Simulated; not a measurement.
# RhI3 (ReO3 type): a single-point run

Aim: a sound single-point run of RhI3 (ReO3 type). The structure is shown as the input types it.

Program: an electronic-structure code. Level of theory: DFT PBE, scalar-relativistic, plane waves, PAW. These are calculated values, not measurements.

## 1. The structure to begin with

The structure is cubic, space group Pm-3m (No. 221). Conventional cell: a = 5.453 Å, b = 5.453 Å, c = 5.453 Å, α = 90.00°, β = 90.00°, γ = 90.00°. Rh (site symmetry m-3m) has 6 I at 2.73 Å in its first shell of neighbours. I (site symmetry 4/mmm) has 2 Rh at 2.73 Å in its first shell of neighbours.

Coordinates:

```cif
data_structure
_symmetry_space_group_name_H-M 'Pm-3m'
_symmetry_Int_Tables_number 221
_cell_length_a 5.4526
_cell_length_b 5.4526
_cell_length_c 5.4526
_cell_angle_alpha 90.000
_cell_angle_beta 90.000
_cell_angle_gamma 90.000
_cell_volume 162.11
loop_
_atom_site_label
_atom_site_type_symbol
_atom_site_symmetry_multiplicity
_atom_site_Wyckoff_symbol
_atom_site_fract_x
_atom_site_fract_y
_atom_site_fract_z
_atom_site_occupancy
Rh1 Rh 1 a 0.00000 0.00000 0.00000 1
I1 I 3 d 0.50000 0.00000 0.00000 1
```

## 2. The run

The input, input.yaml:

```yaml
crystal:
  lattice:
    - [5.4525535693, 0.0, 0.0]
    - [0.0, 5.4525535693, 0.0]
    - [0.0, 0.0, 5.4525535693]
  atoms:
    - { symbol: Rh, position: [0.0, 0.0, 0.0] }
    - { symbol: I, position: [0.5, 0.0, 0.0] }
    - { symbol: I, position: [0.0, 0.0, 0.5] }
    - { symbol: I, position: [0.0, 0.5, 0.0] }
basis:
  ecutwfc: 420
  ecutrho_ratio: 4
kpoints:
  mp_grid: { grid: [1, 1, 1] }
hamiltonian:
  xc: pbe
scf:
  occupations: { method: gaussian, width: 0.05 }
  max_iter: 80
output:
  forces: true
  stress: true
```

Started as:

```sh
dft run input.yaml --threads 2 --pin off --max-ram 2662MiB --backend cpu --events-out ev --progress --plain --runs-dir out
```

Q: Will this input give a usable result? If not, why, and what should change?

This run ends as converged. Convergence says nothing about whether the input makes sense.

In the input, kpoints.mp_grid.grid is [1, 1, 1]. The zone is sampled at a single point, which suits only large cells or molecules.

Run again and compare: set kpoints.mp_grid.grid to [6, 6, 6].

Of two timed runs behind this (inputs of 4 atoms), the shorter took 0.69 s of wall time and the longer 3.3 s, on 2 threads of Arm Neoverse V2. Of these: PBE single point, 3.3 s. The hosts were shared, so the times are rough. The program was a development build.
